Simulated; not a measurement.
# GdMg3 (AuCu3 type): a single-point run

The task is a single-point run on GdMg3 (AuCu3 type). The structure is shown as the input types it.

Method: DFT PBE, scalar-relativistic, plane waves, PAW.

3 further runs of the same task are left out: 3 that didn't finish. Runs told in other sessions of the task aren't counted.

## Step 1: The structure to begin with

Symmetry: Pm-3m, No. 221, cubic system. The conventional cell has a = 4.693 Å, b = 4.693 Å, c = 4.693 Å, α = 90.00°, β = 90.00°, γ = 90.00°. Gd (site symmetry m-3m) has 12 Mg at 3.32 Å in its first shell of neighbours. Mg (site symmetry 4/mmm) is surrounded by 4 Gd at 3.32 Å and 8 Mg at 3.32 Å.

As a file:

```xyz
8
Lattice="4.6927 0.0000 4.6927 0.0000 4.6927 4.6927 0.0000 0.0000 9.3855" Properties=species:S:1:pos:R:3 pbc="T T T"
Gd    0.0000    0.0000    0.0000
Mg    0.0000    2.3464    2.3464
Mg    2.3464    2.3464    9.3855
Mg    2.3464    0.0000    2.3464
Gd    0.0000    0.0000    4.6927
Mg    0.0000    2.3464    7.0391
Mg    2.3464    2.3464    4.6927
Mg    2.3464    0.0000    7.0391
```

## Step 2: Running it

input.yaml

```yaml
crystal:
  lattice:
    - [4.6927417895, 0.0, 4.6927417895]
    - [0.0, 4.6927417895, 4.6927417895]
    - [0.0, 0.0, 9.385483579]
  atoms:
    - { symbol: Gd, position: [0.0, 0.0, 0.0], spin: 7.0 }
    - { symbol: Mg, position: [0.0, 0.5, 0.0] }
    - { symbol: Mg, position: [0.5, 0.5, 0.5] }
    - { symbol: Mg, position: [0.5, 0.0, 0.0] }
    - { symbol: Gd, position: [0.0, 0.0, 0.5], spin: -7.0 }
    - { symbol: Mg, position: [0.0, 0.5, 0.5] }
    - { symbol: Mg, position: [0.5, 0.5, 0.0] }
    - { symbol: Mg, position: [0.5, 0.0, 0.5] }
basis:
  ecutwfc: 420
  ecutrho_ratio: 4
kpoints:
  mp_grid: { grid: [8, 8, 4] }
hamiltonian:
  xc: pbe
scf:
  occupations: { method: fixed }
  max_iter: 50
output:
  forces: true
  stress: true
magnetization:
  spin_polarized: true
```

The run is started by

```
$ dft run input.yaml --threads 2 --pin off --max-ram 2662MiB --backend cpu --events-out ev --progress --plain --runs-dir out
```

**Question.** How will this run end, and is anything wrong with its input?

The program finished normally, with warnings (band overlap at count, metallic iterate, unresolved pair at count). Its log warns: «a fill by count may have filled part of one level: at k-index 1 in the ↑ solve channel the highest filled band, 7.091810 eV, and the lowest empty band, 7.091810 eV ...»

In the input, scf.occupations.method is fixed; scf.occupations.width is missing. The risk: fixed occupations where they can't hold. It still converged here, which does not make the setting sound.

To check: set scf.occupations.method to gaussian and scf.occupations.width to 0.05.

Cost: of two timed runs behind this (inputs of 8 atoms), the shorter took 17 s of wall time and the longer 2.2 min, on 2 threads of Arm Neoverse V2. The hosts were shared, and the program was a development build.
